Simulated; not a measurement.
Method: DFT PBE, scalar-relativistic, plane waves, PAW. Cutoff 420 eV, Γ-centred meshes of about 0.25 Å⁻¹ or finer for metals and 0.3 Å⁻¹ for insulators (2π included), Gaussian smearing. No spin polarisation.

These are static total energies at zero pressure.

Compare these two cells of Sn2C, each relaxed at this level.

1. Space group P-3m1 (No. 164), trigonal, a = 3.488 Å, c = 11.886 Å. Sn on its first site is surrounded by 3 C at 2.32 Å, 3 C at 3.24 Å and 9 Sn at 3.36–3.49 Å; Sn on its second site has 12 Sn at 3.36–3.49 Å; C has 1 C at 1.38 Å and 3 Sn at 2.32 Å.

2. Space group P6_3mc (No. 186), hexagonal, a = 3.564 Å, c = 11.856 Å. Sn on its first site has 1 C at 2.24 Å; Sn on its second site has 3 C at 2.20 Å; around C lie 4 Sn at 2.20–2.24 Å.

Problem. Which would you expect to be lower, and how large is the difference?

Solution. Cell 1 is lower, by 159 meV/atom. Cell 1 has space group P-3m1 (No. 164), 20.9 Å³/atom and no gap on its mesh; cell 2 has space group P6_3mc (No. 186), 21.7 Å³/atom and no gap. Counting C atoms around Sn (those within 1.25 times the shortest such distance or 1.15 times the sum of covalent radii; the shortest distance is added where it is long for a bond; a slash parts the counts of unlike sites), cell 1 has Sn 3/3 from 4.3 Å and cell 2 has Sn 1/3. Cell 1 holds C–C pairs (shortest 1.38 Å); in cell 2 the shortest C–C distance is 3.56 Å. Even the lower one lies +0.60 eV/atom against the reference forms of the elements (uncorrected), so neither is stable at this level. Both come from trial cells of a structure search.

Weakly bound directions are ill-defined at this level, which has no dispersion term (P6_3mc), and this can change margins and order among such cells. With atoms moved at random, cell 1 went lower on a coarse mesh, which no converged run confirmed. Other cells relaxed within their symmetry can be saddle points.

Wall times, where recorded: PBE cell relaxation (2 runs, 6 atoms), 2.5 to 2.8 min each on one thread; PBE phonon run, 6.3 min on 3 threads. They ran on Intel Xeon Platinum 8259CL (Skylake/Cascade Lake). Launch command of the longest: `dft run input.yaml --threads 3 --pin off --max-ram 7680MiB --backend cpu --events-out ev --progress --plain --runs-dir out`. The times give a sense of scale, and aren't a controlled comparison. The hosts were shared with other jobs. The program was a development build.
